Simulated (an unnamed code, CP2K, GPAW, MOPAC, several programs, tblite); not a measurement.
# GaSb: cheap methods against density-functional theory

Aim: run GaSb through methods of unlike cost and see what each gets.

Computed with MOPAC, tblite, CP2K, GPAW, the unnamed code (versions at each run) (no spin polarisation, static lattice; gaps from single points on the cell relaxed beforehand with r²SCAN, unless a step's input says otherwise).

4 further runs of the same task are left out: 4 set aside as unsound or not needed.

**1. The structure to begin with**

The structure is hexagonal, space group P6_3mc (No. 186). The conventional cell has a = 4.324 Å, b = 4.324 Å, c = 7.120 Å, α = 90.00°, β = 90.00°, γ = 120.00°. Ga (site symmetry 3m) is surrounded by 4 Sb at 2.65 to 2.66 Å. Sb (site symmetry 3m) has 4 Ga at 2.65 to 2.66 Å as nearest neighbours.

Coordinates:

```
Ga Sb
1.0
     4.32364    0.00000    0.00000
    -2.16182    3.74438    0.00000
     0.00000    0.00000    7.11996
Ga Sb
2 2
Cartesian
  0.0000 2.4963 0.0032
  2.1618 1.2481 3.5632
  0.0000 2.4963 2.6668
  2.1618 1.2481 6.2268
```

The structure type (wurtzite) is imposed and need not be the compound's stable one.

**Question.** The methods are PM6, PM7, GFN1-xTB (tblite), GFN2-xTB (tblite), PBE/DZVP, PBE/single-zeta, PBE/SZV, coarse PBE, PBE, r2SCAN. What gap does r2SCAN give on this cell, and which other methods (full PBE left aside) come nearest to r2SCAN and farthest in gap, volume and bulk modulus?

```
                                               quantity                                             value
                                                 r2SCAN             gap 0.41 eV, 28.82 Å³/atom, B₀ 53 GPa
         gap: nearest and farthest of the other methods  PBE/SZV (-0.09 eV), GFN2-xTB (tblite) (+1.61 eV)
      volume: nearest and farthest of the other methods     GFN1-xTB (tblite) (+3.9 %), PBE/DZVP (+5.5 %)
bulk modulus: nearest and farthest of the other methods        GFN1-xTB (tblite) (+5 %), PBE/DZVP (-24 %)
```

What this shows: Among the 6 methods compared for the gap (full PBE left aside), PBE/SZV is nearest to r2SCAN and GFN2-xTB (tblite) farthest. Among the 3 methods compared for the volume (full PBE left aside), GFN1-xTB (tblite) is nearest to r2SCAN and PBE/DZVP farthest. Among the 3 methods compared for the bulk modulus (full PBE left aside), GFN1-xTB (tblite) is nearest to r2SCAN and PBE/DZVP farthest. A minimal basis or a coarse cutoff and mesh shifts results by its own error, so closeness to r2SCAN can be chance. Cluster runs see only the k-points that fold onto the zone centre, so their gaps can miss the band edges. PM7, PM6 ended in an unphysical state and are left out of the comparison. No volume is given for GFN2-xTB (tblite), PBE/single-zeta, coarse PBE, which can hide a larger miss. GFN1-xTB (tblite), PBE/single-zeta, coarse PBE, PBE disagree with r2SCAN even on whether there is a gap. r2SCAN is a yardstick, not the truth: it usually gives gaps below the measured ones. Spin-orbit coupling is left out throughout, and with elements this heavy it can close so small a gap.

The unnamed code was a development build.
